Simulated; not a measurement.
All numbers below come from an electronic-structure code, DFT PBE, scalar-relativistic, plane waves, PAW. Settings: cutoff 420 eV, Γ-centred meshes spaced at most about 0.3 Å⁻¹, and about 0.25 Å⁻¹ or finer for metals (2π included), Gaussian smearing. Spin is collinear in cells that carry moments; the others ran without spin or lost their moments.

Temperature and zero-point effects are left out.

Two relaxed structures of TiTe₃Se:

A. (no moments) Space group Pm-3m (No. 221), cubic, a = 5.272 Å. Ti has 6 Te at 2.64 Å; Te has 2 Ti at 2.64 Å, 4 Se at 3.73 Å and 8 Te at 3.73 Å; around Se lie 12 Te at 3.73 Å (long against the sum of covalent radii).

B. (parallel moments up to 2.0 μB) Space group Pm-3m (No. 221), cubic, a = 5.411 Å. Around Ti lie 12 Te at 3.83 Å; Te is surrounded by 2 Se at 2.71 Å, 4 Ti at 3.83 Å and 8 Te at 3.83 Å; Se is surrounded by 6 Te at 2.71 Å.

Problem. Which arrangement of the elements on these sites is preferred, and by what margin?

Solution. A is lower, by 0.51 eV/atom. The two share one framework of sites and differ in which element sits where. A has the antiperovskite type, space group Pm-3m (No. 221), 29.3 Å³/atom and no gap on its mesh; B has the antiperovskite type, space group Pm-3m (No. 221), 31.7 Å³/atom and no gap. Counting Te or Ti atoms around Se (for each partner element, those within 1.25 times its shortest distance or 1.15 times the sum of covalent radii, where it is the nearest in units of that sum or under 1.3; the shortest distance is added where it exceeds 1.18 times the sum of covalent radii), A has Se 12 from 3.7 Å and B has Se 6. Their magnetic states differ too. The denser one is the lower, and pressure would at first widen the difference. Even the lower one lies +0.13 eV/atom against the reference forms of the elements (uncorrected), so neither is stable at this level. Both come from invented guesses. The lowest form computed isn't among them: it has space group P4mm (No. 99), 44.0 Å³/atom and lies 153 meV/atom below the best shown.

These runs have no spin–orbit coupling, which can matter for Te. The magnetic state reached may not be the lowest.
